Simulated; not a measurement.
**Structure search for Sn₃As**

Computed with DFT PBE, scalar-relativistic, plane waves, PAW. Settings: cutoff 420 eV, Γ-centred meshes spaced at most about 0.3 Å⁻¹, and about 0.25 Å⁻¹ or finer for metals (2π included), Gaussian smearing. No spin polarisation.

Formation energies are uncorrected and refer to the elements' standard structures at the same level. The references include grey tin.

All energies are static (0 K, no zero-point motion). The comparison covers the computed candidates alone. For metals, differences of a few meV/atom aren't resolved. In R-3m at 27.1 Å³/atom, Im-3m, P-3m1, Pm-3m, Cmmm and others an odd number of electrons in the primitive cell allows no gap without spin; a larger cell or a magnetic state could open one. The reference form of As is held partly by dispersion forces, which this level lacks.

Invented guesses and database cells were relaxed alike, and ends that match in structure were merged. ΔE counts from the first row. Coordination counts Sn atoms around As (those within 1.25 times the shortest such distance or 1.15 times the sum of covalent radii; a plus sign parts nearer from farther groups; the shortest distance is added where it is long for a bond). The ends were matched against large subsets of the Crystallography Open Database and the Materials Project, so a missing match doesn't prove that a structure is unreported.

| # | reached from | type and space group | atoms | Å³/atom | coordination | ΔE (meV/atom) | gap on mesh (eV) | in databases |
| --- | --- | --- | --- | --- | --- | --- | --- | --- |
| 1 | anti-GeP3 type (R-3m) | R-3m (No. 166) | 8 | 27.6 | As 3+3 | 0 | 0.00 | no match |
| 2 | a cell proposed by chemical analogy | R-3m (No. 166) | 4 | 27.1 | As 6 | 19 | 0.00 | no match |
| 3 | random cell | Im-3m (No. 229) | 4 | 27.1 | As 6 | 46 | 0.00 | no match |
| 4 | random cell | P-3m1 (No. 164) | 4 | 27.3 | As 6 | 53 | 0.00 | no match |
| 5 | anti-AlF3 type (R-3c) | R-3c (No. 167) | 8 | 27.5 | As 6 | 65 | 0.00 | no match |
| 6 | a Materials Project cell | Ni3Sn (D0_19), P6_3/mmc (No. 194) | 8 | 25.7 | As 12 from 3.3 Å | 130 | 0.00 | Materials Project |
| 7 | a cell proposed by chemical analogy | Cu3Au (L1_2), Pm-3m (No. 221) | 4 | 25.9 | As 12 from 3.3 Å | 134 | 0.00 | no match |
| 8 | random cell | Cmmm (No. 65) | 4 | 29.2 | As 8 | 137 | 0.00 | no match |
| 9 | random cell | BiF3 (D0_3), Fm-3m (No. 225) | 4 | 25.5 | As 8+6 from 3.2 Å | 155 | 0.00 | no match |
| 10 | A15 type (Pm-3n) | A15, Pm-3n (No. 223) | 8 | 26.5 | As 12 from 3.3 Å | 204 | 0.00 | no match |
| 11 | random cell | Li3N, P6/mmm (No. 191) | 4 | 34.1 | As 2+6 | 480 | 0.00 | no match |

The lowest: Space group R-3m (No. 166), trigonal, a = 8.610 Å, c = 10.330 Å. Around Sn lie 1 As at 2.74 Å and 4 Sn at 3.06–3.17 Å; As is surrounded by 3 Sn at 2.74 Å and 3 Sn at 3.32 Å. Its energy over the elements is +0.01 eV/atom. The formation energy is too near zero to say whether this cell lies below the elements. It is an invented cell; the lowest one relaxed from a database has the Ni3Sn (D0_19) type, space group P6_3/mmc (No. 194) and lies 130 meV/atom higher.

Space group R-3m:H (No. 166). a = 8.610 Å, b = 8.610 Å, c = 10.330 Å, α = 90.00°, β = 90.00°, γ = 120.00°
| atom | site | symmetry | x | y | z |
| --- | --- | --- | --- | --- | --- |
| Sn | 18h | .m | 0.1417 | 0.8583 | 0.6142 |
| As | 6c | 3m | 0.0000 | 0.0000 | 0.2164 |

The second: Space group R-3m (No. 166), trigonal, a = 4.094 Å, c = 22.430 Å. Sn on a site of symmetry 3m is surrounded by 3 As at 2.90 Å and 3 Sn at 3.14 Å; Sn on a site of symmetry -3m is surrounded by 6 Sn at 3.14 Å; As is surrounded by 6 Sn at 2.90 Å. Counting Sn atoms around As, the first has As 3+3 and the second has As 6. Cells relaxed within their symmetry can be saddle points.

```cif
data_structure
_symmetry_space_group_name_H-M 'P 1'
_symmetry_Int_Tables_number 1
_cell_length_a 7.8415
_cell_length_b 7.8415
_cell_length_c 7.8415
_cell_angle_alpha 30.264
_cell_angle_beta 30.264
_cell_angle_gamma 30.264
_cell_volume 108.53
loop_
_atom_site_label
_atom_site_type_symbol
_atom_site_fract_x
_atom_site_fract_y
_atom_site_fract_z
_atom_site_occupancy
Sn1 Sn 0.25856 0.25856 0.25856 1
Sn2 Sn 0.74144 0.74144 0.74144 1
Sn3 Sn 0.50000 0.50000 0.50000 1
As1 As 0.00000 0.00000 0.00000 1
```

Some types were kept out of the candidates beforehand, so the set may lack a known form.
